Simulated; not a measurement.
Level of theory: DFT PBE, scalar-relativistic, plane waves, PAW. Settings: cutoff 420 eV, Γ-centred meshes spaced at most about 0.3 Å⁻¹, and about 0.25 Å⁻¹ or finer for metals (2π included), Gaussian smearing. No spin polarisation.

Each guess is relaxed in cell and atoms at zero pressure, on a coarse mesh first where it starts far from rest and then on a converged one. The steps can't lower the symmetry of the start, but it can rise. Energies are static (0 K, no zero-point motion).

Two unrelaxed guesses for Sc4GeSe:

A.

Space group I422 (No. 97). a = 6.843 Å, b = 6.843 Å, c = 5.470 Å, α = 90.00°, β = 90.00°, γ = 90.00°
```
atom  site  symmetry       x       y       z
  Sc    8j       ..2  0.1602  0.6602  0.7500
  Ge    2b       422  0.0000  0.0000  0.5000
  Se    2a       422  0.0000  0.0000  0.0000
```

B.

Space group I4/mmm (No. 139). a = 6.763 Å, b = 6.763 Å, c = 5.747 Å, α = 90.00°, β = 90.00°, γ = 90.00°
| atom | site | symmetry | x | y | z |
| --- | --- | --- | --- | --- | --- |
| Sc | 8i | m2m. | 0.3315 | 0.0000 | 0.0000 |
| Ge | 2b | 4/mmm | 0.0000 | 0.0000 | 0.5000 |
| Se | 2a | 4/mmm | 0.0000 | 0.0000 | 0.0000 |

Problem. Do they relax into the same structure? If not, which is lower?

Solution. No. A ends lower, by 0.87 eV/atom. A: I422 at 21.3 Å³/atom → I422 at 20.8 Å³/atom; B: I4/mmm at 21.9 Å³/atom → I4/mmm at 28.3 Å³/atom. Counting Ge or Se atoms around Sc (for each partner element, those within 1.25 times its shortest distance or 1.15 times the sum of covalent radii, where it is the nearest in units of that sum or under 1.3; a plus sign parts groups by distance over the sum of covalent radii), the end of A has Sc 4 and the end of B has Sc 1+2+2. End of A. Conventional cell: a = 6.683 Å, c = 5.596 Å. Sc has 2 Ge at 2.87 Å, 2 Se at 2.87 Å, 1 Sc at 3.06 Å, 2 Sc at 3.25 Å and 8 Sc at 3.54 Å; around Ge lie 2 Se at 2.80 Å and 8 Sc at 2.87 Å; around Se lie 2 Ge at 2.80 Å and 8 Sc at 2.87 Å. End of B. Conventional cell: a = 8.028 Å, c = 5.273 Å. Sc has 1 Se at 2.56 Å, 1 Sc at 2.91 Å, 4 Sc at 3.35 Å and 2 Sc at 3.62 Å; Ge has 2 Se at 2.64 Å; Se is surrounded by 4 Sc at 2.56 Å and 2 Ge at 2.64 Å.

Ends held by symmetry can be saddle points.
